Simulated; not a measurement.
TiO₂, ZrO₂, HfO₂: one prototype (fluorite), with Ti, Zr, Hf on the same site. Each was relaxed with r2SCAN, and the gaps are read on those cells (d direct, i indirect). Computed values alone, no measurements; non-magnetic cells, some hypothetical.

| compound | a (Å) | gap, PBE (eV) | gap, r2SCAN (eV) | gap, HSE06 (eV) | mean ε∞, r2SCAN | G0W0@PBE gap (eV) |
| --- | --- | --- | --- | --- | --- | --- |
| TiO₂ | 4.794 | 1.14 i (X → Γ) | 1.51 i (X → Γ) | 2.63 i (X → Γ) | 8.8 | 2.35 (204 empty bands, 220 eV, 6×6×6) |
| ZrO₂ | 5.089 | 3.36 i (X → Γ) | 3.89 i (X → Γ) | 4.98 i (X → Γ) | 5.3 | 4.86 (244 empty bands, 220 eV, 6×6×6) |

G0W0 gaps are PBE's gap plus the shift on the mesh. The G0W0 figures hold for the stated bands, cutoff and mesh and aren't extrapolated.

(1) Fill in the row for HfO₂.

## Answers

(1)

| compound | a (Å) | gap, PBE (eV) | gap, r2SCAN (eV) | gap, HSE06 (eV) | mean ε∞, r2SCAN | G0W0@PBE gap (eV) |
| --- | --- | --- | --- | --- | --- | --- |
| HfO₂ | 5.058 | 3.80 d (X) | 4.30 d (X) | 5.41 d (X) | 4.9 | 5.25 (239 empty bands, 220 eV, 6×6×6) |

Around Hf lie 8 O at 2.19 Å; around O lie 4 Hf at 2.19 Å.

No spin-orbit coupling is included; it can move band edges with weight on the heavy atoms by tenths of an eV.

The meshes of the hybrids are coarse, so their gaps aren't converged to the digits shown.

Timing: 24 timed runs behind this (inputs of 3 atoms) took 0.42 s to 2.5 min of wall time each (median 4.7 s), on 2 to 4 threads of Arm Neoverse V1 or Intel Xeon 6975P-C (Granite Rapids). Of these: PBE band structure (3 runs), 0.42 to 1.1 s each; HSE06 single point (3 runs), 13 to 35 s each. This isn't a like-for-like benchmark. The hosts were shared, so the times are rough. The program was a development build.
